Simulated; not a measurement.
Cu Kα1 powder pattern (kinematic, no thermal factors).
2θ (°) (relative intensity): 17.39 (29), 30.36 (8), 31.67 (40), 35.20 (100), 36.35 (10), 44.45 (6), 47.16 (5), 48.07 (96), 53.95 (2), 57.92 (6), 63.17 (22), 63.92 (2), 66.07 (2), 66.15 (6), 68.98 (2), 72.40 (25), 74.43 (12), 74.50 (1), 75.12 (3), 77.20 (22), 82.46 (1), 83.14 (20), 85.16 (2), 87.72 (1)

The pattern is computed from a structure relaxed with DFT PBE, scalar-relativistic, plane waves, PAW. No spin polarisation. Its elements are C, Ti, W.

Task: Give the structure.

Result: TiW$_{3}$C$_{4}$.
Space group P-6m2 (No. 187). a = 5.883 Å, b = 5.883 Å, c = 2.823 Å, α = 90.00°, β = 90.00°, γ = 120.00°
```tsv
atom	site	symmetry	x	y	z
Ti	1c	-6m2	0.3333	0.6667	0.0000
W	3j	mm2	0.8348	0.6697	0.0000
C	3k	mm2	0.1630	0.8370	0.5000
C	1f	-6m2	0.6667	0.3333	0.5000
```

A pattern alone doesn't exclude other cells with like lines; this is the one computed.

Another cell of TiW3C4 relaxed alike, in P-6m2, lies 61 meV/atom lower, so this cell isn't the stable form at this level.

The structure comes from a generated guess; another structure or a mixture of phases may lie lower.

Wall times with 8 atoms in the input, where recorded: PBE single point, 3 min; PBE cell relaxation (2 runs), 2.1 to 5.7 min each. They ran on one thread of Intel Xeon Platinum 8259CL (Skylake/Cascade Lake). Each time covers all that its run computed. The hosts were shared, so the times are rough. The program was a development build.
